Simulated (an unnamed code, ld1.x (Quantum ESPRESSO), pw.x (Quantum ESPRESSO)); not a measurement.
## From atom to crystal: RRKJ potential for manganese

- Element: Mn
- Generator: ld1.x (Quantum ESPRESSO) 7.5
- Type: norm-conserving RRKJ (Kleinman–Bylander form)
- Functional: PBEsol
- Relativity: scalar-relativistic
- Frozen core: [Ar]
- Valence charge: 7
- Reference configuration: 3d5 4s2 4p0
- Partial waves: 4p (bound, empty): rc 2.25 bohr; 3d (bound): rc 1.25 bohr; 4s (bound): rc 2.60 bohr
- Local potential: the s channel
- Core correction: Bessel-smoothed model core, default radius (core density twice the valence density)

Atomic tests: cutoffs needed: 100 Ry and 140 Ry (the cutoffs (Ry, on a coarse ladder) from which the occupation-weighted sum of valence levels, in a spherical-Bessel basis at the reference potential, stays within 10 and 1 mRy of its value at 400 Ry); ghost test: no extra level below or beside the all-electron valence levels (p, d, s, f tested) (spherical-Bessel basis up to 400 Ry, 20 bohr box); configuration tests: 1 of 7 tests not solved or not reliable.

Crystal test: sc Mn in pw.x 7.5, no spin, 14³ k-points, Fermi–Dirac smearing 0.01 Ry, cutoffs 170/680 Ry. The lattice is a test structure that the element need not adopt, and mesh and smearing are coarse. Spin polarisation and strong correlation are left out, which matters for this element.

pw.x input:

```
&control
  calculation='scf', prefix='x', pseudo_dir='./', outdir='./tmp', tstress=.true., disk_io='none'
/
&system
  ibrav=0, nat=1, ntyp=1, ecutwfc=170, ecutrho=680, nbnd=11,
  occupations='smearing', smearing='fd', degauss=0.01
/
&electrons
  conv_thr=1e-09, mixing_beta=0.4, electron_maxstep=70
/
ATOMIC_SPECIES
Mn 1.0 Mn.UPF
CELL_PARAMETERS angstrom
  2.25357457 0.00000000 0.00000000
  0.00000000 2.25357457 0.00000000
  0.00000000 0.00000000 2.25357457
ATOMIC_POSITIONS crystal
Mn 0.0000 0.0000 0.0000
K_POINTS automatic
14 14 14 0 0 0
```

```bash
pw.x < Mn.scf.in > Mn.scf.out
```

Question: How does the run end?

Answer: It converges; the pressure is 19.19 GPa against 0.36 GPa from all-electron LAPW. The largest radius (2.60 bohr) exceeds half the bond length (2.13 bohr), so the spheres overlap, which is one possible source of error among others. This is a poor potential for the solid. Atomic configuration tests: 1 of 7 tests not solved or not reliable. The log shows:

```
     using ibrav=0 with symmetry is DISCOURAGED, use correct ibrav instead
     lattice parameter (alat)  =       4.2586  a.u.
     unit-cell volume          =      77.2347 (a.u.)^3
     number of electrons       =         7.00
     number of Kohn-Sham states=           11
     kinetic-energy cutoff     =     170.0000  Ry
     charge density cutoff     =     680.0000  Ry
     scf convergence threshold =      1.0E-09
     Exchange-correlation= PBESOL
     number of k points=   120  Fermi-Dirac smearing, width (Ry)=  0.0100
     iteration #  1     ecut=   170.00 Ry     beta= 0.40
     total energy              =     -49.83998040 Ry
     estimated scf accuracy    <       0.00803787 Ry
     iteration #  2     ecut=   170.00 Ry     beta= 0.40
     total energy              =     -49.83977836 Ry
     estimated scf accuracy    <       0.00231331 Ry
     iteration #  3     ecut=   170.00 Ry     beta= 0.40
     total energy              =     -49.83976688 Ry
     estimated scf accuracy    <       0.00019729 Ry
     iteration #  4     ecut=   170.00 Ry     beta= 0.40
     total energy              =     -49.83977203 Ry
     estimated scf accuracy    <       0.00000036 Ry
     iteration #  5     ecut=   170.00 Ry     beta= 0.40
     total energy              =     -49.83977208 Ry
     estimated scf accuracy    <       0.00000003 Ry
     iteration #  6     ecut=   170.00 Ry     beta= 0.40
     the Fermi energy is    13.8383 ev
!    total energy              =     -49.83977208 Ry
     estimated scf accuracy    <          1.1E-10 Ry
     smearing contrib. (-TS)   =      -0.00726370 Ry
     The total energy is F=E-TS. E is the sum of the following terms:
     one-electron contribution =       8.34862771 Ry
     hartree contribution      =       4.67451607 Ry
     xc contribution           =     -30.20963896 Ry
     ewald contribution        =     -32.64601320 Ry
     convergence has been achieved in   6 iterations
          total   stress  (Ry/bohr**3)                   (kbar)     P=      191.90
     Message from routine punch:
     Nothing written, as per user request (disk_io='none')
```

Timing: one of the runs behind this took 1.3 s on one thread of Arm Neoverse V1. The machine was shared with other jobs, which can slow a run.
